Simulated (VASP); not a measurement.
**AlP (zincblende): one r²SCAN relaxation of cell and atoms in two programs**

Start cell

```
Al P
1.0
     0.00000    2.75379    2.75379
     2.75379    0.00000    2.75379
     2.75379    2.75379    0.00000
Al P
1 1
Direct
  0.00000 0.00000 0.00000
  0.25000 0.25000 0.25000
```

The two codes use different PAW datasets and cutoffs. VASP's cell holds 8 valence electrons and the unnamed code's 8.

Cutoffs: 600 eV in VASP, 500 eV in the unnamed code. k meshes: 8×8×8 and 8×8×8.

```csv
,VASP,unnamed code
relaxed cell vector lengths,"3.869, 3.869, 3.869 Å","3.874, 3.874, 3.874 Å"
relaxed cell volume,40.97 Å³,41.11 Å³
```

Cost: the r2SCAN relaxation behind this (2 atoms in its input) needed 79 s on one MPI rank of Intel Xeon Platinum 8488C. The command was `mpirun -np 1 vasp_std`. The host was shared, so the time is rough.
